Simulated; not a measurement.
## Ca2PdO3: reading a single point

```xyz
6
Lattice="0.0000 0.0000 3.6173 0.0000 -3.8472 0.0000 6.2871 1.9236 -1.8087" Properties=species:S:1:pos:R:3 pbc="T T T"
Ca    4.4500    0.0000    0.0000
Ca    1.8371   -1.9236    1.8087
Pd    0.0000    0.0000    0.0000
O     0.0000   -1.9236    0.0000
O     1.9100    0.0000    0.0000
O     4.3771   -1.9236    1.8087
```

Method: r2SCAN, spin-orbit coupling; PAW, plane waves to 500 eV, 5×5×5 Γ-centred mesh, fermi-dirac occupations (width 0.0603 eV), atoms fixed.

The state carries no moments; the state need not be the lowest.

Band edges: Within 0.7 eV of the edges, the states project mainly on Pd d (49 %) and O p (45 %) below the gap and on Pd d (55 %) and O p (22 %) above it.
Electronic structure: The gap is 0.89 eV, indirect (the least direct gap found is 1.39 eV). A semilocal functional usually gives too small a gap.
Charges: Bader charges in e: Ca +1.59, Pd +0.79, O -1.36 to -1.23. In the mean Ca gives up most and O takes most.
Stress: The pressure is -1.8 GPa (compression positive), so with the atoms held at these fractions the cell would first shrink; the forces are large, so a full relaxation may end otherwise. The principal stresses -15.1, 3.8, 6.1 GPa differ, so its shape would change too.

Origin: a known structure type with other elements, at an estimated volume, so it need not be a known compound. Caveats: atoms or cell far from equilibrium; the mesh misses a band edge that the path finds.

Cost: the run behind this (6 atoms in its input) took 92 s (wall time) on 2 threads (processor not recorded). The program was a development build.
